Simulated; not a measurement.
**WAsN3 in 6 trial structures**

WAsN3 was placed in 6 structures, borrowed from other compounds or built from prototypes, and relaxed with PBEsol and then r2SCAN+rVV10, symmetry kept. Energies are static, from a final single point; gaps are the least over its mesh and special points. All cells are spin-unpolarised, without nuclear motion, and some may be hypothetical.

| start | ends in | volume (Å³/atom) | energy, r2SCAN+rVV10 (meV/atom) | gap, r2SCAN+rVV10 (eV) | shaken (PBEsol) |
| --- | --- | --- | --- | --- | --- |
| SrTiO3 type (No. 140) | I4/mcm | 11.42 | 521 | metal | not tested |
| NaNbO3 type (No. 148) | R-3 | 13.92 | 0 | 1.36 | not tested |
| KNbO3 type (No. 160) | R3m | 12.95 | 71 | 0.62 | falls 24 meV |
| NaNbO3 type (No. 161) | R3m | 12.95 | 71 | 0.61 | not tested |
| KVCl3 type (No. 194) | P6_3/mmc | 11.80 | 1251 | metal | not tested |
| KZnF3 type (No. 221) | Pm-3m | 12.24 | 828 | metal | falls 681 meV |

Energies count from the lowest cell; the last column tells what a randomly displaced small cell does when relaxed without symmetry, which tests only the distortions that fit it.

Of the symmetric cells the lowest is the one started from NaNbO3 type (No. 148), which ends in R-3 (No. 148), 71 meV an atom below the next (KNbO3 type (No. 160)). Other structures, not tried here, could lie lower.

The start from NaNbO3 type (No. 161) relaxes into the same structure as KNbO3 type (No. 160). The cells shaken are PBEsol's, whose volumes can differ from those tabled by ten per cent. The falls are PBEsol's, in meV an atom on the shaken cell's own mesh; a cell that falls isn't a minimum, and its place in the table may change once it distorts.

The cells in order of energy (the first three):
- NaNbO3 type (No. 148): R-3, 13.92 Å³ an atom. Around As lie 3 N at 1.88 Å; around W lie 6 N at 1.88–2.20 Å and 3 W at 3.01 Å; around N lie 2 W at 1.88–2.20 Å and 1 As at 1.88 Å.
- KNbO3 type (No. 160): R3m, 12.95 Å³ an atom. As has 3 N at 1.90 Å; W has 6 N at 1.87–2.24 Å; N has 2 W at 1.87–2.24 Å and 1 As at 1.90 Å.
- SrTiO3 type (No. 140): I4/mcm, 11.42 Å³ an atom. As has 4 N at 2.31 Å; W has 6 N at 1.93–2.03 Å; N has 2 W at 2.03 Å and 2 As at 2.31 Å; N has 2 W at 1.93 Å.

The lowest symmetric cell:
```xyz
10
Lattice="2.5529 1.4739 6.1645 -2.5529 1.4739 6.1645 0.0000 -2.9478 6.1645" Properties=species:S:1:pos:R:3 pbc="T T T"
As    0.0000    0.0000   11.1730
As    0.0000    0.0000    7.3206
W     0.0000    0.0000   15.7182
W     0.0000    0.0000    2.7754
N    -1.6835    0.0009    8.1654
N     0.8425    1.4575    8.1654
N     0.8410   -1.4584    8.1654
N     1.6835   -0.0009   10.3282
N    -0.8425   -1.4575   10.3282
N    -0.8410    1.4584   10.3282
```

Spin-orbit coupling is left out, which matters wherever the heavy atoms make up the band edges.

Wall-clock times with 5 to 10 atoms in the input: r2SCAN+rVV10 single point (6 runs), 7.6 to 22 s each; r2SCAN+rVV10 relaxation (6 runs), 17 s to 1.9 min each; PBEsol relaxation (8 runs), 10 s to 3.6 min each. They ran on 2 to 4 threads of various Arm Neoverse and Intel Xeon processors. Launch command of the longest: `dft run input.yaml --threads 2 --pin off --max-ram 2211MiB --backend cpu --events-out ev --progress --plain --runs-dir out`. The times give a sense of scale, and aren't a controlled comparison. The hosts were shared, so the times are rough. The program was a development build.
